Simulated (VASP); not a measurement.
The system is SrZrO3.

```
CELL_PARAMETERS angstrom
4.09400 0.00000 0.00000
0.00000 4.09400 0.00000
0.00000 0.00000 4.09400
ATOMIC_POSITIONS crystal
Sr 0.00000 0.00000 0.00000
Zr 0.50000 0.50000 0.50000
O 0.50000 0.50000 0.00000
O 0.50000 0.00000 0.50000
O 0.00000 0.50000 0.50000
```

Measurements of this composition are mostly on another form, of space group No. 62.

| Quantity | Value |
| --- | --- |
| Program | VASP 6.6.1 |
| Task | relaxation of cell and atoms |
| Functional | PBEsol |
| Potentials or basis | VASP PAW PBE potentials, release 64 (Sr_sv, Zr_sv, O) |
| Cutoff | 600 eV |
| k mesh | 7 × 7 × 7 |
| Occupations | gaussian, width 0.02 eV |
| Spin | no spin polarisation |

At the start: pressure 4.9 GPa; volume 13.72 Å³/atom.

Where does the relaxation end?

Over 6 steps the energy falls by 117.5 meV/atom and the volume is 14.26 Å³/atom (+3.9 %); space group P4/mmm (No. 123, to 0.05 Å).

Step by step:
```tsv
step	energy change (eV)	largest force (eV/Å)	pressure (GPa)	volume (Å³)
1	0.0000	0.0000	4.91	68.62
2	-0.2689	0.0000	1.43	70.01
3	-0.2716	0.0000	1.41	70.02
4	-0.3003	0.0000	1.19	70.15
5	-0.3902	0.0000	0.65	70.54
6	-0.5875	0.0000	-0.01	71.32
```

Final structure:
```cif
data_structure
_symmetry_space_group_name_H-M 'P 1'
_symmetry_Int_Tables_number 1
_cell_length_a 4.0940
_cell_length_b 4.0940
_cell_length_c 4.2549
_cell_angle_alpha 90.000
_cell_angle_beta 90.000
_cell_angle_gamma 90.000
_cell_volume 71.32
loop_
_atom_site_label
_atom_site_type_symbol
_atom_site_fract_x
_atom_site_fract_y
_atom_site_fract_z
_atom_site_occupancy
Sr1 Sr 0.00000 0.00000 0.00000 1
Zr1 Zr 0.50000 0.50000 0.50000 1
O1 O 0.50000 0.50000 0.00000 1
O2 O 0.50000 0.00000 0.50000 1
O3 O 0.00000 0.50000 0.50000 1
```

Caveat: the PAW data sets were made with another functional, which shifts forces and pressure a little.

The PBEsol cell relaxation behind this (5 atoms in its input) took 2.7 min (wall time) on one MPI rank of Intel Xeon Platinum 8488C (Sapphire Rapids). The command was `mpirun -np 1 vasp_std > vasp.out`. The host was shared with other jobs.
